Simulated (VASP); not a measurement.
**CaSe in VASP 6.6.1, single-point calculation**

INCAR

```
NELM = 120
PREC = Accurate
LREAL = .FALSE.
NSW = 0
LWAVE = .FALSE.
ISMEAR = -1
ISIF = 2
LASPH = .TRUE.
ADDGRID = .TRUE.
LCHARG = .FALSE.
EDIFF = 1E-7
IBRION = -1
SIGMA = 0.02
GGA = PE
NBANDS = 32
ENCUT = 520
```

KPOINTS

```
KPOINTS created by Atomic Simulation Environment
0
Gamma
4 4 4
0 0 0
```

POSCAR

```
Ca Se
 1.0000000000000000
    -0.2225753366000000    3.2048942523999999    3.2048942523999999
     3.2048942523999999   -0.2225753366000000    3.2048942523999999
     3.2048942523999999    3.2048942523999999   -0.2225753366000000
 Ca  Se
   1   1
Cartesian
 -0.0487400218221990 -0.0487400218221989 -0.0487400218221990
  1.5955433138721988  1.5955433138721988  1.5955433138721988
```

The recommended PBE PAW datasets give the neutral cell 16 valence electrons.

Command

```
mpirun -np 1 vasp_std
```

OSZICAR

```
N       E                     dE             d eps       ncg     rms          rms(c)
DAV:   1     0.126472400297E+03    0.12647E+03   -0.61082E+03   832   0.442E+02
DAV:   2    -0.344880942799E+01   -0.12992E+03   -0.11907E+03   992   0.144E+02
DAV:   3    -0.912587322694E+01   -0.56771E+01   -0.55894E+01  1080   0.289E+01
DAV:   4    -0.937607274080E+01   -0.25020E+00   -0.24978E+00  1080   0.443E+00
DAV:   5    -0.937650750333E+01   -0.43476E-03   -0.43476E-03  1064   0.237E-01    0.439E+00
DAV:   6    -0.896561987400E+01    0.41089E+00   -0.10571E-01   912   0.151E+00    0.243E+00
DAV:   7    -0.892497395477E+01    0.40646E-01   -0.11278E-01  1040   0.119E+00    0.110E+00
DAV:   8    -0.893777185858E+01   -0.12798E-01   -0.16867E-02   952   0.609E-01    0.244E-01
DAV:   9    -0.893726343252E+01    0.50843E-03   -0.92314E-04   992   0.219E-01    0.115E-01
DAV:  10    -0.893827330055E+01   -0.10099E-02   -0.49907E-04   920   0.817E-02    0.410E-02
DAV:  11    -0.893844217972E+01   -0.16888E-03   -0.15213E-04  1008   0.403E-02    0.156E-02
DAV:  12    -0.893844911160E+01   -0.69319E-05   -0.80875E-06  1008   0.122E-02    0.545E-03
DAV:  13    -0.893845110056E+01   -0.19890E-05   -0.18921E-06   952   0.526E-03    0.156E-03
DAV:  14    -0.893845124181E+01   -0.14125E-06   -0.90074E-08  1008   0.989E-04    0.816E-04
DAV:  15    -0.893845127126E+01   -0.29455E-07   -0.12451E-08   912   0.375E-04
   1 F= -.89384513E+01 E0= -.89384513E+01  d E =-.203890E-10
```

From OUTCAR

```
k-points           NKPTS =     13   k-points in BZ     NKDIM =     13   number of bands    NBANDS=     32

   NELECT =      16.0000    total number of electrons

   dimension x,y,z NGX =    36 NGY =   36 NGZ =   36
   dimension x,y,z NGXF=    72 NGYF=   72 NGZF=   72

  energy-cutoff  :      520.00
  volume of cell :       72.68
      direct lattice vectors                 reciprocal lattice vectors
    -0.222575337  3.204894252  3.204894252    -0.140632402  0.151128028  0.151128028
     3.204894252 -0.222575337  3.204894252     0.151128028 -0.140632402  0.151128028
     3.204894252  3.204894252 -0.222575337     0.151128028  0.151128028 -0.140632402

 k-points in reciprocal lattice and weights: KPOINTS created by Atomic Simulation Env
   0.00000000  0.00000000  0.00000000       0.016
   0.25000000  0.00000000  0.00000000       0.094
   0.50000000  0.00000000  0.00000000       0.047
   0.25000000  0.25000000 -0.00000000       0.094
   0.50000000  0.25000000 -0.00000000       0.188
  -0.25000000  0.25000000  0.00000000       0.094
   0.50000000  0.50000000 -0.00000000       0.047
   0.25000000  0.25000000  0.25000000       0.031
   ...

 E-fermi :   0.2233

 k-point     1 :       0.0000    0.0000    0.0000
  band No.  band energies     occupation
      1     -39.6318      2.00000
      2     -20.6482      2.00000
      3     -20.6339      2.00000
      4     -20.6339      2.00000
      5     -10.6824      2.00000
      6      -0.5618      2.00000
      7      -0.5618      2.00000
      8      -0.2032      2.00000
      9       2.6568      0.00000
     10       4.8744      0.00000
     11       4.8744      0.00000
     12       6.4722      0.00000
     13       6.8900      0.00000
     14       6.8900      0.00000
     15       8.0288      0.00000
     16       8.0288      0.00000
     17       9.6935      0.00000
     18      11.8727      0.00000
     19      12.1772      0.00000
     20      12.1772      0.00000
     21      13.1942      0.00000
     22      13.2950      0.00000
     23      13.2950      0.00000
     24      14.8690      0.00000
     25      20.5125      0.00000
     26      20.5125      0.00000
     27      20.9187      0.00000
     28      22.1685      0.00000
     29      22.1685      0.00000
     30      22.5633      0.00000
     31      23.4556      0.00000
     32      23.6429      0.00000

 ...

  Total       -0.3306199     -0.3306199     -0.3306199      0.2635732      0.2635732      0.2635732
  in kB       -7.2878130     -7.2878130     -7.2878130      5.8099117      5.8099117      5.8099117
  external PRESSURE =      -7.2878130 kB  Pullay stress =       0.0000000 kB

 POSITION                                       TOTAL-FORCE (eV/Angst)
 -----------------------------------------------------------------------------------
      6.13847      6.13847      6.13847         0.001345      0.001345      0.001345
      1.59554      1.59554      1.59554        -0.001345     -0.001345     -0.001345
 -----------------------------------------------------------------------------------
    total drift:                                0.000059      0.000059      0.000059

  FREE ENERGIE OF THE ION-ELECTRON SYSTEM (eV)
  ---------------------------------------------------
  free  energy   TOTEN  =        -8.9384512713 eV

  energy  without entropy=       -8.9384512712  energy(sigma->0) =       -8.93845127
```

It converged. Results: gap between bands v and c on the k mesh 2.86 eV; least direct gap on the k mesh 2.86 eV; pressure -0.7 GPa. Band v is the last that the valence electrons fill when counted band by band, and c is the next.

On sound settings PBE gives a gap of 2.86 eV on its mesh and a pressure of -0.7 GPa for the intended cell.

The run took about 56 s on one core of a shared host (Intel Xeon Platinum 8488C) and held 0.32 GiB at most.
